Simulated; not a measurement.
Rh, beta-Sn type: geometry optimisation

All numbers below come from an electronic-structure code, DFT, PBE, plane waves (420 eV) with PAW, scalar-relativistic.

k-point mesh 14×14×9, Fermi-Dirac smearing 0.1 eV, no spin polarisation. Cell and atoms relax.

Starting structure:

```
Rh
1.0
    -2.36469    2.36469    1.29112
     2.36469   -2.36469    1.29112
     2.36469    2.36469   -1.29112
Rh
2
Cartesian
  0.0000 0.0000 0.0000
  0.0000 2.3647 0.6456
```

**Question.** What cell does the relaxation end in?

**Answer.** Cmcm with a = 2.687 Å, b = 8.142 Å, c = 2.712 Å; 14.83 Å³ per atom against 14.44 at the start (2.7 %).

The cell has left the beta-Sn structure type; it ends in Cmcm.

**Question.** How much energy does the relaxation gain?

**Answer.** 407.8 meV per atom.

The k-point mesh keeps fewer symmetry operations than the starting structure has, so the cell can leave it.

Cost: the PBE relaxation behind this (2 atoms in its input) took 9.1 min on one thread of Intel Xeon Platinum 8259CL (Skylake/Cascade Lake). The host was shared with other jobs. The program was a development build.
